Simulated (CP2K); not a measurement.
Crystal: CrN.

```
Cr N
1.0
     2.50869    0.00000    0.00000
     0.00000    2.50869    0.00000
     0.00000    0.00000    2.50869
Cr N
1 1
Cartesian
  1.2543 1.2543 1.2543
  0.0000 0.0000 0.0000
```

The cell was built by a generator and needn't be a form met in nature.

Program: CP2K 2026.2. Alike in all runs: task atomic charges; potentials or basis GTH_POTENTIALS Cr GTH-PBE-q14; POTENTIAL_UZH N GTH-PBE-q5; TZVP-MOLOPT-SR-GTH, TZVP-MOLOPT-PBE-GTH basis; spin collinear, ferromagnetic start; cell as given; k mesh 11 × 11 × 11; smearing fermi-dirac 0.05 eV.

Question: Order these runs on this cell by their pressure, lowest first.
A. level LDA
B. level PW91
C. level PBEsol
D. level BLYP
E. level revPBE

Answer: A (-17.6 GPa), C (-9.9 GPa), B (1.7 GPa), E (5.8 GPa), D (14.9 GPa).

Caveats: the potentials were made for another functional, which shifts forces and pressure; the basis of atomic orbitals isn't converged, which shifts pressures, moduli and gaps; a cell with one magnetic atom can't hold antiferromagnetic order, which such compounds often take.

Runs at the PBE level aren't shown here.

Time and hardware: 5 timed runs behind this (inputs of 2 atoms) took 2.8 to 6 min of wall time each (median 4.2 min), on one thread of Arm Neoverse V1. Launch command: `OMP_NUM_THREADS=1 cp2k.psmp -i crn_charges.inp -o crn_charges.out`. The hosts were shared with other jobs, which can slow a run.
